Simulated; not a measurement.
Method: r2SCAN, no spin polarisation; PAW, plane waves to 500 eV, 11×11×6 Γ-centred mesh, fermi-dirac occupations (width 0.1 eV), atoms fixed.

Computed maps in the lattice plane spanned by b (left to right, 3.64 Å, 11 points from zero) and c (bottom to top, 6.07 Å, 18 points from zero), 90° apart, at height 0.000 along a. The fields are smooth PAW ones with compensation charges, not the true ones near nuclei.

Valence density. Digits on a logarithmic scale: 0 up to 0.03 e/Å³, each further digit a factor of 1.6, 9 from 1.3 e/Å³ up:
```
99954444599
99655555569
65555665555
44556666554
44556666554
65555665555
99655555569
99954444599
99964444699
99954444599
99655555569
65555665555
44556666554
44556666554
65555665555
99655555569
99954444599
99964444699
```

Q: The cell is CrSe. Which atoms lie within 0.2 Å of this plane, and where (fractions of b and c)?

A: Cr at (0.00, 0.00), Cr at (0.00, 0.50). The whole cell:
```
Cr Se
1.0
     3.63757    0.00000    0.00000
    -1.81878    3.15022    0.00000
     0.00000    0.00000    6.07034
Cr Se
2 2
Direct
  0.00000 0.00000 0.00000
  0.00000 0.00000 0.50000
  0.33333 0.66667 0.25000
  0.66667 0.33333 0.75000
```

Origin: a known structure type with other elements, at an estimated volume, so it need not be a known compound. Caveats: no spin polarisation, so a magnetic state may lie lower.

Timing: the run behind this (4 atoms in its input) took 56 s of wall time on one thread (processor not recorded). The program was a development build.
